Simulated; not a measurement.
Method: DFT PBE, scalar-relativistic, plane waves, PAW. Settings: cutoff 420 eV, Γ-centred meshes spaced at most about 0.3 Å⁻¹, and about 0.25 Å⁻¹ or finer for metals (2π included), Gaussian smearing. No spin polarisation.

Temperature and zero-point effects are left out.

Two forms of ZnTe₂O₃ were relaxed alike.

A.

```yaml
crystal:
  lattice:
    - [5.46128, 0.00000, 0.00000]
    - [-2.73064, 4.72961, 0.00000]
    - [0.00000, 0.00000, 4.34040]
  atoms:
    - { symbol: Zn, position: [0.00000, 0.00000, 0.50000] }
    - { symbol: Te, position: [0.66667, 0.33333, 0.27713] }
    - { symbol: Te, position: [0.33333, 0.66667, 0.72288] }
    - { symbol: O, position: [0.50000, 0.00000, 0.00000] }
    - { symbol: O, position: [0.00000, 0.50000, 0.00000] }
    - { symbol: O, position: [0.50000, 0.50000, 0.00000] }
```

B.

```yaml
crystal:
  lattice:
    - [2.91100, 1.68066, 3.04886]
    - [-2.91100, 1.68066, 3.04886]
    - [0.00000, -3.36133, 3.04886]
  atoms:
    - { symbol: Zn, position: [0.00000, 0.00000, 0.00000] }
    - { symbol: Te, position: [0.67185, 0.67185, 0.67185] }
    - { symbol: Te, position: [0.32815, 0.32815, 0.32815] }
    - { symbol: O, position: [0.00000, 0.50000, 0.00000] }
    - { symbol: O, position: [0.50000, 0.00000, 0.00000] }
    - { symbol: O, position: [0.00000, 0.00000, 0.50000] }
```

Question: Which would you expect to be lower, and how large is the difference?

Answer: B is lower, by 23 meV/atom. A has space group P-3m1 (No. 164), 18.7 Å³/atom and no gap on its mesh; B has space group R-3m (No. 166), 14.9 Å³/atom and no gap. The shortest distance is 1.98 Å (Te–O) in A and 2.24 Å (Te–O) in B. The denser one is the lower, and pressure would at first widen the difference. In A, Zn is surrounded by 6 Te at 3.30 Å and 12 O at 3.49 Å; around Te lie 3 O at 1.98 Å and 3 Zn at 3.30 Å; O is surrounded by 2 Te at 1.98 Å, 4 O at 2.73 Å and 4 Zn at 3.49 Å. In B, Zn has 6 O at 2.27 Å; around Te lie 3 O at 2.24 Å; around O lie 2 Te at 2.24 Å and 2 Zn at 2.27 Å. Both come from invented guesses.

The k mesh leaves some 4 meV/atom of noise in the energy of each metallic cell. Spin–orbit coupling, which can matter for Te, is left out. Cells relaxed within their symmetry can be saddle points.
